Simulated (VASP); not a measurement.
CoTe2:

```
CELL_PARAMETERS angstrom
3.84906 0.00000 0.00000
-1.92453 3.33339 0.00000
0.00000 0.00000 6.20934
ATOMIC_POSITIONS crystal
Co 0.00000 0.00000 0.00000
Te 0.33333 0.66667 0.25200
Te 0.66667 0.33333 0.74800
```

Measurements of this composition are mostly on another form, of space group No. 58.

Base run:

| Item | Value |
| --- | --- |
| Program | VASP 6.6.1 |
| Functional | r2SCAN |
| Potentials or basis | VASP PAW PBE potentials, release 64 (Co, Te) |
| Cutoff | 520 eV |
| k mesh | 6 × 6 × 3 |
| Occupations | gaussian, width 0.05 eV |
| Spin | collinear spin, ferromagnetic start |
| Starting moments | [2.0, 0.0, 0.0] μB |
| Fixed moment | 4 μB |
| Hubbard terms | Co d U = 8 eV |

Its results: pressure 5.4 GPa; net moment 4.00 μB per cell; site moments Co +2.92; Te +0.33 μB; largest force 0.747 eV/Å.

The run is repeated on the same cell with these changes: fixed moment from 4 μB to none. What comes out?

Pressure -1.1 GPa; net moment 0.32 μB per cell; site moments Co +1.73; Te -0.45 μB; largest force 0.094 eV/Å.

Caveats: the PAW data sets were made with another functional, which shifts forces and pressure a little; the U is typed as a test and isn't derived for this compound; the moment is held away from its start (some runs); the total moment is fixed, so each spin has its own Fermi level (some runs); a cell with one magnetic atom can't hold antiferromagnetic order, which such compounds often take (some runs).

Cost: of two timed runs behind this (r2SCAN+U single point; inputs of 3 atoms), the shorter needed 5 min of wall time and the longer 5.6 min, on one MPI rank of Intel Xeon Platinum 8488C (Sapphire Rapids). Launch command: `mpirun -np 1 vasp_std > vasp.out`. The hosts were shared, so the times are rough.
